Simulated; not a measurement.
MoSi2-type SrBr₂

The computed numbers are results of PBE, scalar-relativistic (no spin polarisation) in a plane-wave PAW code at 420 eV, Γ-centred 12×12×12 mesh, 0.05 eV Gaussian smearing; PAW files: the program's generated set soft_2.

```cif
data_structure
_symmetry_space_group_name_H-M 'P 1'
_symmetry_Int_Tables_number 1
_cell_length_a 7.6758
_cell_length_b 7.6758
_cell_length_c 7.6758
_cell_angle_alpha 150.720
_cell_angle_beta 150.720
_cell_angle_gamma 41.885
_cell_volume 107.92
loop_
_atom_site_label
_atom_site_type_symbol
_atom_site_fract_x
_atom_site_fract_y
_atom_site_fract_z
_atom_site_occupancy
Sr1 Sr 0.00000 0.00000 0.00000 1
Br1 Br 0.37968 0.37968 0.00000 1
Br2 Br 0.62032 0.62032 0.00000 1
```

This is a trial structure; measured cells of the compound in the Crystallography Open Database are in space groups Pnma, P4/n.

The geometry was relaxed with PBE and stays fixed; the gap of the first row includes a band path, the others are on their meshes. A negative pressure means that the level wants a smaller cell.

```
                       level            k-mesh  gap (eV)  P (GPa)  rough cost (core-min)
                         PBE          12×12×12      3.20      0.0                      –
PBE with spin–orbit coupling          12×12×12      3.19      0.0                      3
                      PBEsol          12×12×12      3.10     -1.5                    0.4
                       HSE06             6×6×6      4.37     -0.5                      4
                      r²SCAN  12×12×12, 500 eV      3.69     -0.6                      1
```

And under LDA (12×12×12): gap, pressure?

Gap 3.02 eV, pressure -2.8 GPa; cost about 21 core-seconds.

**Why the levels differ.**

The pressures rise from LDA over PBEsol to PBE. The gradient terms favour an uneven density and so weaken the binding; PBEsol's are smaller than PBE's, and LDA has none.

Spin–orbit coupling leaves the gap on the mesh nearly as it is, so the states at the edges carry little orbital momentum on heavy atoms, or both edges shift alike.

HSE06 widens the gap from 3.20 to 4.37 eV (meshes differ): its quarter of short-range exact exchange removes part of the self-interaction that holds occupied states too high in PBE.

Semilocal functionals underestimate band gaps, commonly by a third or more. The structure is built of weakly bound layers, and this functional has no dispersion term, so their spacing and all that hangs on it (volume, the soft elastic constants, low modes, dielectric constants) are poorly given.

The hybrid's mesh is coarser. The hybrid's pressure is less tightly converged. Pressures are a third of the stress tensor's trace; costs are rough, on shared cores (Arm Neoverse V1).
